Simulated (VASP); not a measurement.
The system is MgTe.

```
CELL_PARAMETERS angstrom
4.23338 0.00000 0.00000
-2.11669 3.66622 0.00000
0.00000 0.00000 6.89881
ATOMIC_POSITIONS crystal
Mg 0.00000 0.00000 0.00000
Mg 0.00000 0.00000 0.50000
Te 0.33333 0.66667 0.25000
Te 0.66667 0.33333 0.75000
```

The cell was built by a generator and needn't be a form met in nature.

The cell isn't the ideal one: hydrostatic strain +0.6%.

Base run:

```yaml
Program: VASP 6.6.1
Functional: PBE
Potentials_or_basis: VASP PAW PBE potentials, release 64 (Mg, Te)
Cutoff: 520 eV
k_mesh: 12 × 12 × 4
Occupations: fermi-dirac, width 0.02 eV
Spin: no spin polarisation
```

Its results: band gap on the k mesh 0.83 eV, indirect (least direct gap 1.78 eV); pressure -0.2 GPa.

Task: The run is repeated on the same cell with these changes: functional from PBE to r2SCAN; occupations from fermi-dirac, width 0.02 eV to gaussian, width 0.01 eV. What comes out?

Result: Band gap on the k mesh 1.36 eV, indirect (least direct gap 2.59 eV); pressure -1.0 GPa.

Caveats: spin-orbit coupling is left out, which moves the levels of the heavy elements; the PAW data sets were made with another functional, which shifts forces and pressure a little (some runs).

A k mesh can miss the band edges.

Wall-clock times with 4 atoms in the input: PBE single point, 36 s; r2SCAN single point, 2.6 min. They ran on one MPI rank of Intel Xeon 6975P-C (Granite Rapids). Launch command: `mpirun -np 1 vasp_std > vasp.out`. This isn't a like-for-like benchmark. The hosts were shared, so the times are rough.
